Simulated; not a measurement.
# Si: what a guessed cell relaxes into, part 2 of 2

Where does this trial cell of Si go when cell and atoms are let free?

DFT PBE, scalar-relativistic, plane waves, PAW.

## (4) Final relaxation

The end of the coarse run is made exact in the group found at a tolerance of 0.06 Å and reduced to its primitive cell.

Input file input.yaml:

```yaml
crystal:
  lattice:
    - [3.051926635, 1.7620306642, 2.0570815439]
    - [-3.051926635, 1.7620306642, 2.0570815439]
    - [0.0, -3.5240613285, 2.0570815439]
  atoms:
    - { symbol: Si, position: [0.7249865256, 0.2750134744, 0.5] }
    - { symbol: Si, position: [0.5, 0.7249865256, 0.2750134744] }
    - { symbol: Si, position: [0.2750134744, 0.5, 0.7249865256] }
basis:
  ecutwfc: 420
kpoints:
  mp_grid: { grid: [12, 12, 12] }
hamiltonian:
  xc: pbe
scf:
  occupations: { method: gaussian, width: 0.1 }
output:
  forces: true
  stress: true
  eigenvalues: true
relax:
  adjacent_minimum: "off"
  f_tol: 0.01
  max_steps: 80
  cell: { stress_tol: 0.05 }
```

Started as:

```console
$ dft run input.yaml --threads 1 --pin off --max-ram 2560MiB --backend cpu --events-out ev --progress --plain --runs-dir out
```

Standard output:

```text
Warning: RAYON_NUM_THREADS=1 ignored (pool sized by the plan → 1); use --threads N
Engine: dft, aarch64-unknown-linux-gnu
Pseudopotentials: kind: paw
Pseudopotential: Si, paw, valence charge 4, recommended cutoff 420 eV (normal), Si.paw
Functional definition: PBE
  parameter kappa = 0.804
  parameter beta = 0.06672455060314922
  exchange = pbe_x(kappa = kappa, mu = beta*pi^2/3)
  correlation = pbe_c(beta = beta)
Crystal: 3 atoms, lattice volume = 66.373 Å³
Basis set: ecut = 420 eV, 1279 PW (Γ), exchange–correlation on 60×60×60 points (8 copies of the dense FFT grid, shifted against one another)
Bands: 10, of which v1, the nominal top of the filled ones, is band 6 counted from 1 (5 counted from 0)
Symmetry: 6 space group operations
Space group: R32 (ITA 155), of the structure as read, at distance tolerance 4.0e-5 Å
k-points: 189 of 1728 (time reversal used)
Non-local potential: Si, projectors of the file, l = 0: 2, l = 1: 2, l = 2: 2
PAW form: soft (Blöchl's): semilocal exchange-correlation on the pseudo side does not see the compensation charge
PAW one-centre angular grid: Si, 110 points (default); XC on 64 Gauss nodes
Initial density: superposition of atomic densities (neutral atoms: chi_scale 0, normalization atom), corrected by the library's trained network
Initial wavefunctions: pseudopotential atomic-orbital guess
Functional: x = pbe(κ = 0.804, μ = 0.2195149727645171), c = pbe(β = 0.06672455060314922)
SCF iter   1: F=—  HF=-1905.972805 eV  |F-HF|=—  |Δ(HF+E_count)|=         —  Δρ=2.22e-3  dr2=2.17e-3  ethr=1.77e-3  ⟨swp⟩=6.0  Hψ=15092  notcnv=0
preconditioner: auto → none  [metal: Δε(μ)=0.007 eV  Ē_g=7.951 eV  σ=0.100 eV  W_gap=0.04  n_scr=6 (ndim 8)  ℏωp=15.8 eV  f_vac=0.000  D(μ)=0.65/eV (n_scr^D=0)  sad-step TF]
SCF iter   2: F=—  HF=-1905.973823 eV  |F-HF|=—  |Δ(HF+E_count)|=   1.02e-3  Δρ=1.38e-3  dr2=9.22e-4  ethr=1.81e-5  ⟨swp⟩=1.9  Hψ=3802  notcnv=0
SCF iter   3: F=—  HF=-1905.974296 eV  |F-HF|=—  |Δ(HF+E_count)|=   4.73e-4  Δρ=3.15e-4  dr2=1.30e-4  ethr=7.68e-6  ⟨swp⟩=2.0  Hψ=2833  notcnv=0
SCF iter   4: F=—  HF=-1905.974254 eV  |F-HF|=—  |Δ(HF+E_count)|=   4.15e-5  Δρ=1.19e-4  dr2=1.07e-5  ethr=1.08e-6  ⟨swp⟩=2.1  Hψ=2818  notcnv=0
SCF iter   5: F=—  HF=-1905.974230 eV  |F-HF|=—  |Δ(HF+E_count)|=   2.46e-5  Δρ=1.79e-5  dr2=2.49e-7  ethr=8.94e-8  ⟨swp⟩=2.7  Hψ=3007  notcnv=0
SCF iter   6: F=—  HF=-1905.974230 eV  |F-HF|=—  |Δ(HF+E_count)|=   3.71e-7  Δρ=1.19e-5  dr2=1.54e-7  ethr=8.33e-10  ⟨swp⟩=6.5  Hψ=10846  notcnv=0
SCF iter   7: F=-1905.974230 eV  HF=-1905.974230 eV  |F-HF|=4.54e-9  |Δ(HF+E_count)|=   5.16e-8  Δρ=2.66e-6  dr2=7.10e-9  ethr=8.33e-10  ⟨swp⟩=4.0  Hψ=6077  notcnv=0
SCF 1 converged in 7 iterations: F = -1905.974230 eV  dr2 = 7.10e-9
relax step   1: F+E_penalty+E_count = -1905.97423000 eV  Δ(F+E_penalty+E_count) = +0.000e0 eV  max|allowed force component| = 6.079e-2 eV/Å  Δτ_max = 0.0000 Å  P = +0.081 GPa  Ω = 66.373 Å³  (7 SCF iters, dr2 threshold 1.00e-7 eV, accepted)
Crystal: 3 atoms, lattice volume = 66.529 Å³
Initial density: handed on by an earlier stage of this run
Initial wavefunctions: those handed on with the density
iter 1 solved again at ethr=2.45e-7 eV; its pass at ethr=3.10e-3 eV (dr2=2.94e-5 eV) is discarded
SCF iter   1: F=—  HF=-1905.974601 eV  |F-HF|=—  |Δ(HF+E_count)|=         —  Δρ=1.89e-4  dr2=2.90e-5  ethr=2.45e-7  ⟨swp⟩=2.5  Hψ=15762  notcnv=0
preconditioner: auto → none  [metal: Δε(μ)=0.040 eV  Ē_g=7.947 eV  σ=0.100 eV  W_gap=0.22  n_scr=6 (ndim 8)  ℏωp=15.8 eV  f_vac=0.000  D(μ)=0.62/eV (n_scr^D=0)]
SCF iter   2: F=—  HF=-1905.974569 eV  |F-HF|=—  |Δ(HF+E_count)|=   3.19e-5  Δρ=7.62e-5  dr2=2.64e-6  ethr=2.41e-7  ⟨swp⟩=2.4  Hψ=2851  notcnv=0
SCF iter   3: F=—  HF=-1905.974569 eV  |F-HF|=—  |Δ(HF+E_count)|=   3.45e-7  Δρ=3.54e-5  dr2=4.81e-7  ethr=2.20e-8  ⟨swp⟩=1.4  Hψ=2198  notcnv=0
SCF iter   4: F=-1905.974569 eV  HF=-1905.974569 eV  |F-HF|=1.31e-9  |Δ(HF+E_count)|=   1.59e-7  Δρ=2.14e-6  dr2=1.44e-9  ethr=1.92e-9  ⟨swp⟩=5.0  Hψ=9295  notcnv=0
SCF 2 converged in 4 iterations: F = -1905.974569 eV  dr2 = 1.44e-9
relax step   2: F+E_penalty+E_count = -1905.97456939 eV  Δ(F+E_penalty+E_count) = -3.394e-4 eV  max|allowed force component| = 2.737e-2 eV/Å  Δτ_max = 0.0029 Å  P = +0.036 GPa  Ω = 66.529 Å³  energy of the carried Pulay correction = -1.732e-5 eV  (4 SCF iters, dr2 threshold 2.31e-7 eV, accepted)
Crystal: 3 atoms, lattice volume = 66.779 Å³
iter 1 solved again at ethr=5.63e-7 eV; its pass at ethr=3.10e-3 eV (dr2=6.75e-5 eV) is discarded
SCF iter   1: F=—  HF=-1905.974771 eV  |F-HF|=—  |Δ(HF+E_count)|=         —  Δρ=3.06e-4  dr2=6.16e-5  ethr=5.63e-7  ⟨swp⟩=2.4  Hψ=16176  notcnv=0
preconditioner: auto → none  [metal: Δε(μ)=0.054 eV  Ē_g=7.942 eV  σ=0.100 eV  W_gap=0.28  n_scr=6 (ndim 8)  ℏωp=15.7 eV  f_vac=0.000  D(μ)=0.56/eV (n_scr^D=0)]
SCF iter   2: F=—  HF=-1905.974742 eV  |F-HF|=—  |Δ(HF+E_count)|=   2.95e-5  Δρ=1.40e-4  dr2=7.88e-6  ethr=5.13e-7  ⟨swp⟩=2.3  Hψ=2910  notcnv=0
SCF iter   3: F=—  HF=-1905.974744 eV  |F-HF|=—  |Δ(HF+E_count)|=   2.15e-6  Δρ=5.33e-5  dr2=1.10e-6  ethr=6.57e-8  ⟨swp⟩=1.2  Hψ=2069  notcnv=0
SCF iter   4: F=-1905.974744 eV  HF=-1905.974744 eV  |F-HF|=3.49e-9  |Δ(HF+E_count)|=   5.05e-7  Δρ=4.02e-6  dr2=6.87e-9  ethr=3.90e-10  ⟨swp⟩=3.6  Hψ=9684  notcnv=0
SCF 3 converged in 4 iterations: F = -1905.974744 eV  dr2 = 6.87e-9
relax step   3: F+E_penalty+E_count = -1905.97474421 eV  Δ(F+E_penalty+E_count) = -1.748e-4 eV  max|allowed force component| = 5.839e-3 eV/Å  Δτ_max = 0.0051 Å  P = +0.001 GPa  Ω = 66.779 Å³  energy of the carried Pulay correction = -4.504e-5 eV  (4 SCF iters, dr2 threshold 4.68e-8 eV, accepted)
Initial wavefunctions: pseudopotential atomic-orbital guess (no wavefunctions were taken with the density)
iter 1 solved again at ethr=2.68e-7 eV; its pass at ethr=3.10e-3 eV (dr2=3.21e-5 eV) is discarded
SCF iter   1: F=—  HF=-1905.974815 eV  |F-HF|=—  |Δ(HF+E_count)|=         —  Δρ=6.50e-6  dr2=9.54e-9  ethr=2.68e-7  ⟨swp⟩=2.9  Hψ=20603  notcnv=0
eigensolver tolerance schedule: the retry pair's looser diagonalisation over-reported the residual by 3366.91 of it (diagonalisation noise at 0.41 of the residual, at the tolerance the schedule requests for it); recorded, not acted on — ethr = c·dr2/N_el stays at c = 1.0e-1
preconditioner: auto → none  [metal: Δε(μ)=0.054 eV  Ē_g=7.942 eV  σ=0.100 eV  W_gap=0.28  n_scr=6 (ndim 8)  ℏωp=15.7 eV  f_vac=0.000  D(μ)=0.57/eV (n_scr^D=0)]
SCF iter   2: F=—  HF=-1905.974790 eV  |F-HF|=—  |Δ(HF+E_count)|=   2.49e-5  Δρ=3.15e-6  dr2=1.80e-9  ethr=7.95e-11  ⟨swp⟩=2.8  Hψ=3502  notcnv=0
SCF iter   3: F=—  HF=-1905.974790 eV  |F-HF|=—  |Δ(HF+E_count)|=   2.39e-8  Δρ=7.95e-7  dr2=2.21e-10  ethr=1.50e-11  ⟨swp⟩=2.0  Hψ=2870  notcnv=0
SCF iter   4: F=-1905.974790 eV  HF=-1905.974790 eV  |F-HF|=2.86e-11  |Δ(HF+E_count)|=   1.30e-9  Δρ=1.60e-7  dr2=6.87e-12  ethr=1.00e-12  ⟨swp⟩=5.2  Hψ=10890  notcnv=0
SCF 4 converged in 4 iterations: F = -1905.974790 eV  dr2 = 6.87e-12
relax step   4: F+E_penalty+E_count = -1905.97478995 eV  Δ(F+E_penalty+E_count) = -4.574e-5 eV  max|allowed force component| = 5.770e-3 eV/Å  Δτ_max = 0.0000 Å  P = +0.003 GPa  Ω = 66.779 Å³  stress off target by 3.90e-2 GPa  SCF on the basis re-selected at this cell (its energy is not comparable with the rows above)  (4 SCF iters)
basis re-selected at this cell: Δ(F+E_penalty+E_count) = -4.574e-5 eV, ΔP = +0.001 GPa vs the last step (what re-selecting the basis moved, of the pressure what is left beyond the Pulay correction that the steps carried, after the strain that the cell walked since its last selection, with what the two solves' SCF thresholds leave and, on support functions, any second-order correction that the steps lacked; it is no measure of the basis error at this ecutwfc). This SCF's stress stands 3.90e-2 GPa from its target on what of the cell is left free (relax.cell.stress_tol is 5.00e-2 GPa) and its largest allowed force component is 5.77e-3 eV/Å (relax.f_tol is 1.00e-2 eV/Å): within both
SCF converged after 4 iterations
Free energy (F): -1905.974790 eV
Harris-Foulkes:  -1905.974790 eV  (|F-HF|=2.86e-11)
Internal energy: -1905.971963 eV  (E = F + TS)
E sigma→0 (E₀):  -1905.973376 eV
Entropy (-TS):   -0.002827 eV (-0.942 meV/atom)
Fermi energy:    5.357822 eV
--- Per-component energies (eV) ---
  E_band       = 2.608910
  E_kinetic    = 118.983688
  E_local      = -114.606010  (includes V_loc(G=0)·N_el)
  E_nonlocal   = 77.618719
  E_hartree    = 33.104681
  E_xc         = -164.398658
  E_vxc        = -138.618941  (∫ρ·V_xc dr)
  E_paw        = -1537.860180  (= ΣΔE_a)
  E_vpaw       = -6.977933  (= ΣTr[D̂ρ^β])
  E_aug_tail   = 0.000019  (compensation charges beyond the density's cutoff)
  E_ewald      = -318.814223
  E_smearing   = -0.002827  (= −TS)
  E_closure    = 0.000000  (closes the sum)
  Σ components = -1905.974790   (vs F -1905.974790, Δ=0.00e0)
--- Forces (eV/Å), atoms counted from 1 ---
  atom   1  Si     0.00576977     0.00000000     0.00000000
  atom   2  Si    -0.00288489     0.00499677     0.00000000
  atom   3  Si    -0.00288489    -0.00499677    -0.00000000
  max |Σ_I F_I| component: 5.18e-16 eV/Å
--- Stress (GPa, compression-positive) ---
        0.023392      -0.000000      -0.000000
       -0.000000       0.023392       0.000000
       -0.000000       0.000000      -0.038990
  P = ⅓ Tr σ = 0.0026 GPa (0.026 kbar)
--- Band table (eV; the first three rows and the last of 189) ---
  k-point 0: bands = ["-6.7101", "0.4972", "0.4972", "1.9855", "3.4580", "3.4580", "4.9137", "8.6917", "8.6917", "10.6934"]
  k-point 1: bands = ["-6.6614", "-0.1450", "0.9964", "1.9568", "3.0736", "3.9268", "5.1432", "8.4705", "8.5971", "10.3002"]
  k-point 2: bands = ["-6.5181", "-0.9016", "1.3366", "1.9603", "2.9344", "4.2430", "5.6564", "8.2082", "8.3764", "9.7040"]
  k-point 188: bands = ["-3.1931", "-2.4548", "-2.4548", "0.9973", "2.3947", "2.3947", "5.1570", "6.0794", "13.2667", "13.2667"]
--- Relaxed structure (3 steps of the walk, 3 accepted, 1 SCFs on fresh bases) ---
  F+E_penalty+E_count = -1905.97478995 eV   max|allowed force component| = 5.770e-3 eV/Å   (the final SCF, on the basis selected at the relaxed cell)
  cell:  # Å, volume = 66.7788 Å³
    - [3.0654986263409714, 1.769866457101767, 2.0513794372302883]
    - [-3.0654986263409714, 1.769866457101767, 2.0513794372302883]
    - [-8.7285540293298e-33, -3.5397329142533955, 2.0513794371872693]
  atoms:
    - { symbol: Si, position: [0.7236725512816096, 0.2763274487183905, 0.49999999999999994] }
    - { symbol: Si, position: [0.5, 0.7236725512816095, 0.27632744871839054] }
    - { symbol: Si, position: [0.2763274487183903, 0.4999999999999999, 0.7236725512816095] }
```

It took 67 s on 1 thread of Arm Neoverse V1, shared host; peak memory 0.46 GiB.

The steps of the relaxation:

| step | E - E(step 1) (eV/cell) | largest force component (eV/Å) | pressure (GPa) | volume (Å³) |
| --- | --- | --- | --- | --- |
| 1 | 0.0000 | 0.0608 | 0.08 | 66.37 |
| 2 | -0.0003 | 0.0274 | 0.04 | 66.53 |
| 3 | -0.0005 | 0.0058 | 0.00 | 66.78 |
| 4 | -0.0006 | 0.0058 | 0.00 | 66.78 |

Step 1 is the start. Step 4 repeats the geometry before it on a plane-wave basis chosen anew for that cell, so its energy need not be comparable with the rows above.

Lengths and angles in the start's conventional setting:

|  | before | after | change |
| --- | --- | --- | --- |
| a (Å) | 6.104 | 6.131 | +0.4 % |
| b (Å) | 6.104 | 6.131 | +0.4 % |
| c (Å) | 6.171 | 6.154 | -0.3 % |
| volume (Å³/atom) | 22.12 | 22.26 | +0.6 % |
| shortest distance (Å) | 2.354 | 2.359 | +0.2 % |
| space group (0.01 Å) | R32 | R32 | same |

Forces and stress were held to the start's 6 operations: a distortion of lower symmetry was not tested.

## (5) A run with other settings

Input file input.yaml:

```yaml
crystal:
  lattice:
    - [3.0654986263, 1.7698664571, 2.0513794372]
    - [-3.0654986263, 1.7698664571, 2.0513794372]
    - [0.0, -3.5397329143, 2.0513794372]
  atoms:
    - { symbol: Si, position: [0.7236725513, 0.2763274487, 0.5] }
    - { symbol: Si, position: [0.5, 0.7236725513, 0.2763274487] }
    - { symbol: Si, position: [0.2763274487, 0.5, 0.7236725513] }
basis:
  ecutwfc: 420
kpoints:
  mp_grid: { grid: [12, 12, 12] }
hamiltonian:
  xc: pbe
scf:
  occupations: { method: gaussian, width: 0.1 }
  convergence: { dr2_threshold: 0.0 }
  max_iter: 50
output:
  forces: true
  eigenvalues: true
  stress: true
```

Started as:

```console
$ dft run input.yaml --threads 1 --pin off --max-ram 2560MiB --backend cpu --events-out ev --progress --plain --runs-dir out
```

Standard output:

```text
Error: invalid value for `scf.convergence.dr2_threshold`: must be finite and > 0; got 0 eV
```

It took 0.02 s on 1 thread of Arm Neoverse V1, shared host; peak memory 0.031 GiB.

## (6) What went wrong

Nothing was computed: the input was turned down at the start. The line that matters: «invalid value for `scf.convergence.dr2_threshold`: must be finite and > 0; got 0 eV»

The suspect setting: scf.convergence.dr2_threshold is 0.0. The program checks this value's range before starting, and it fails the check.

The cure: delete scf.convergence.dr2_threshold (the default then holds).

## (7) Summary of results

What follows sums up all 2 parts. Changes of volume or cell count from the first structure of part 1.

```
                              quantity                                                                       value
symmetry at the end (tolerance 0.05 Å)                                                   space group R32 (No. 155)
                     conventional cell  a = 6.131 Å, b = 6.131 Å, c = 6.154 Å, α = 90.00°, β = 90.00°, γ = 120.00°
                                volume                                                               22.26 Å³/atom
        energy over the standard state                                                               +0.48 eV/atom
                       gap on the mesh                                                                none (metal)
```

In words: The space group R32 (No. 155) is kept, and the volume per atom grows by 17.8 % from the first guess. It lies above the element's standard state, so it is metastable at best. No finished test with a distortion of lower symmetry is shown, so the end may be a saddle point.
